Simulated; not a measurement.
Below is a relaxed structure of CuSn2. The cell was found from a structure generator's guess, not taken from experiment.

These are results of an electronic-structure code, DFT PBE, scalar-relativistic, plane waves, PAW, not measurements. Cutoff 420 eV, Γ-centred mesh, Gaussian smearing, no spin polarisation.

```
Cu Sn
1.0
     3.38667    0.00000    0.00000
    -1.69334    2.93294    0.00000
     0.00000    0.00000   13.80529
Cu Sn
2 4
Direct
  0.33333 0.66667 0.44528
  0.66667 0.33333 0.55472
  0.33333 0.66667 0.69273
  0.33333 0.66667 0.09897
  0.66667 0.33333 0.90103
  0.66667 0.33333 0.30727
```

Energies over the elements count from the elements' standard structures at the same level, with no fitted energy shifts. The references include grey tin.

Q: Find its symmetry and describe it.

A: P-3m1 (No. 164). Conventional cell: a = 3.387 Å, c = 13.805 Å. Cu is surrounded by 3 Cu at 2.47 Å, 3 Sn at 2.73 Å, 6 Cu at 3.39 Å and 1 Sn at 3.42 Å; Sn on its first site has 3 Cu at 2.73 Å, 9 Sn at 3.39–3.48 Å and 1 Cu at 3.42 Å; Sn on its second site is surrounded by 12 Sn at 3.36–3.48 Å.

Q: How far does it lie from the elements in energy?

A: +0.17 eV/atom. A positive value: parting into the elements would lower its energy.

Q: Is it a metal?

A: Yes, bands cross the Fermi level on the 12×12×4 mesh.

The last run used a 12×12×4 mesh (in the run's order of axes) for its 6-atom cell and Gaussian smearing of 0.10 eV. Symmetry constrained the relaxation, so the result can be a saddle point.

Wall time of the runs with 6 atoms in the input, where recorded: PBE single point, 1.7 s; PBE cell relaxation (3 runs), 13 s to 2.2 min each. They ran on one thread of Intel Xeon 6975P-C (Granite Rapids). Launch command: `dft run input.yaml --threads 1 --pin off --max-ram 2560MiB --backend cpu --events-out ev --progress --plain --runs-dir out`. Each time covers all that its run computed. The hosts were shared with other jobs. The program was a development build.
